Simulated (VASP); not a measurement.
# MgS: deformation potentials

MgS, Fm-3m (no. 225), 2 atoms in the cell. LDA, deformation potentials by finite strains; PAW potentials S, Mg (LDA set).

Variation: hydrostatic, xx deformation; Step (strain; for the hydrostatic kind the relative change of volume): 0.01; Strains: hydrostatic, xx.

## Input

INCAR.step1:
```
ALGO     = Normal         # electronic algorithm
EDIFF    = 1E-8           # SCF threshold, eV
EDIFFG   = -0.001         # ionic threshold
EFERMI   = MIDGAP       
ENCUT    = 340            # plane-wave cutoff, eV
GGA      = CA             # functional
IBRION   = 2              # ionic algorithm
ISIF     = 3              # what is computed and relaxed
ISMEAR   = 0              # smearing method
LASPH    = T              # aspherical terms in the spheres
LCHARG   = F              # write CHGCAR
LREAL    = F              # projectors in reciprocal space
LWAVE    = F              # write WAVECAR
NELM     = 100            # most SCF steps
NSW      = 60             # ionic steps
PREC     = Accurate       # precision mode
SIGMA    = 0.01           # smearing width, eV
```

INCAR.step2, as INCAR.step1 but for:
```
- EDIFFG = -0.001
- IBRION = 2
- ISIF = 3
- NSW = 60
+ ISYM = 0
+ NBANDS = 12
```

INCAR.step3, as INCAR.step2 but for:
```
- ISYM = 0
+ ICORELEVEL = 1
```

INCAR.step5, as INCAR.step3 but for:
```
- ICORELEVEL = 1
- NBANDS = 12
+ EDIFFG = -0.001
+ IBRION = 2
+ ISIF = 2
+ NSW = 40
```

KPOINTS.step1:
```
k-points
0
Gamma
  10 10 10
```

KPOINTS.step2:
```
k-points
0
Gamma
  12 12 12
```

KPOINTS.step3:
```
k-points
0
Gamma
  7 7 7
```

KPOINTS_OPT:
```
Gamma, valence top, conduction bottom
5
Reciprocal
 0.0000000000  0.0000000000  0.0000000000 1
 0.0000000000  0.0000000000  0.0000000000 1
 0.5000000000  0.5000000000  0.0000000000 1
 0.0000000000  0.5000000000  0.5000000000 1
 0.5000000000  0.0000000000  0.5000000000 1
```

POSCAR.step1:
```
MgS
1.0
    0.0000000000      2.6016500000      2.6016500000
    2.6016500000      0.0000000000      2.6016500000
    2.6016500000      2.6016500000      0.0000000000
S Mg
1 1
Direct
    0.5000000000      0.5000000000      0.5000000000
    0.0000000000      0.0000000000      0.0000000000
```

POSCAR.step2:
```
S  Mg
 1.0000000000000000
     0.0000000000000000    2.5588052167787758    2.5588052167787758
     2.5588052167787758   -0.0000000000000000    2.5588052167787758
     2.5588052167787758    2.5588052167787758    0.0000000000000000
 S   Mg
   1   1
Direct
  0.5000000000000000  0.5000000000000000  0.5000000000000000
  0.0000000000000000  0.0000000000000000 -0.0000000000000000
```

POSCAR.step3:
```
S  Mg
 1.0000000000000000
     0.0000000000000000    2.5502900658587775    2.5502900658587775
     2.5502900658587775   -0.0000000000000000    2.5502900658587775
     2.5502900658587775    2.5502900658587775    0.0000000000000000
 S   Mg
   1   1
Direct
  0.5000000000000000  0.5000000000000000  0.5000000000000000
  0.0000000000000000  0.0000000000000000 -0.0000000000000000
```

POSCAR.step4:
```
S  Mg
 1.0000000000000000
     0.0000000000000000    2.5673487988941743    2.5673487988941743
     2.5673487988941743   -0.0000000000000000    2.5673487988941743
     2.5673487988941743    2.5673487988941743    0.0000000000000000
 S   Mg
   1   1
Direct
  0.5000000000000000  0.5000000000000000  0.5000000000000000
  0.0000000000000000  0.0000000000000000 -0.0000000000000000
```

POSCAR.step5:
```
S  Mg
 1.0000000000000000
     0.0000000000000000    2.5588052167787758    2.5588052167787758
     2.5332171646109880    0.0000000000000000    2.5588052167787758
     2.5332171646109880    2.5588052167787758    0.0000000000000000
 S   Mg
   1   1
Direct
  0.5000000000000000  0.5000000000000000  0.5000000000000000
  0.0000000000000000  0.0000000000000000  0.0000000000000000
```

POSCAR.step6:
```
S  Mg
   1.00000000000000
     0.0000000000000000    2.5588052167787758    2.5588052167787758
     2.5332171646109880    0.0000000000000000    2.5588052167787758
     2.5332171646109880    2.5588052167787758    0.0000000000000000
  S               Mg
     1     1
Direct
     0.5000000000000000    0.5000000000000000    0.5000000000000000
     0.0000000000000000    0.0000000000000000    0.0000000000000000
```

POSCAR.step7:
```
S  Mg
 1.0000000000000000
     0.0000000000000000    2.5588052167787758    2.5588052167787758
     2.5843932689465636    0.0000000000000000    2.5588052167787758
     2.5843932689465636    2.5588052167787758    0.0000000000000000
 S   Mg
   1   1
Direct
  0.5000000000000000  0.5000000000000000  0.5000000000000000
  0.0000000000000000  0.0000000000000000 -0.0000000000000000
```

POSCAR.step8:
```
S  Mg
   1.00000000000000
     0.0000000000000000    2.5588052167787758    2.5588052167787758
     2.5843932689465636    0.0000000000000000    2.5588052167787758
     2.5843932689465636    2.5588052167787758    0.0000000000000000
  S               Mg
     1     1
Direct
     0.5000000000000000    0.5000000000000000    0.5000000000000000
     0.0000000000000000    0.0000000000000000    0.0000000000000000
```

Commands (each step's output is kept before the next begins):
```
cat potpaw_LDA.64/S/POTCAR potpaw_LDA.64/Mg/POTCAR > POTCAR
cp INCAR.step1 INCAR
cp KPOINTS.step1 KPOINTS
cp POSCAR.step1 POSCAR
mpirun -np 2 vasp_std > vasp.out
cp CONTCAR POSCAR
cp INCAR.step2 INCAR
cp KPOINTS.step2 KPOINTS
cp POSCAR.step2 POSCAR
mpirun -np 2 vasp_std > vasp.out
cp INCAR.step3 INCAR
cp KPOINTS.step3 KPOINTS
cp POSCAR.step3 POSCAR
mpirun -np 2 vasp_std > vasp.out
cp POSCAR.step4 POSCAR
mpirun -np 2 vasp_std > vasp.out
cp INCAR.step5 INCAR
cp POSCAR.step5 POSCAR
mpirun -np 2 vasp_std > vasp.out
cp INCAR.step3 INCAR
cp POSCAR.step6 POSCAR
mpirun -np 2 vasp_std > vasp.out
cp INCAR.step5 INCAR
cp POSCAR.step7 POSCAR
mpirun -np 2 vasp_std > vasp.out
cp INCAR.step3 INCAR
cp POSCAR.step8 POSCAR
mpirun -np 2 vasp_std > vasp.out
```

## Result

- Gap deformation potential per relative change of volume (eV): -2.06
- The same for the direct gap at Gamma per relative change of volume (eV): -8.35
- Gap deformation potential per strain xx, mean over the states that are equal without strain (eV): -2.07
- The same for the direct gap at Gamma per strain xx, mean over the states that are equal without strain (eV): -8.36

Shift of the valence top, mean over its states that are equal at rest, against the deepest core levels (eV):

| k point | per relative change of volume | per strain xx |
|---|---|---|
| 0.000 0.000 0.000 | 2.59 | 2.60 |

Shift of the conduction bottom, mean over its states that are equal at rest, against the deepest core levels (eV):

| k point | per relative change of volume | per strain xx |
|---|---|---|
| 0.500 0.500 0.000 | 0.52 | -1.40 |
| 0.000 0.500 0.500 | 0.52 | 4.37 |
| 0.500 0.000 0.500 | 0.52 | -1.40 |

Limits: Shifts of single edges take the deepest core levels as the reference, which a strain moves a little too.

VASP 6.6.1 took 120 s on 2 cores (Intel Xeon Platinum 8259CL @ 2.50GHz (Skylake/Cascade Lake)), a shared host.
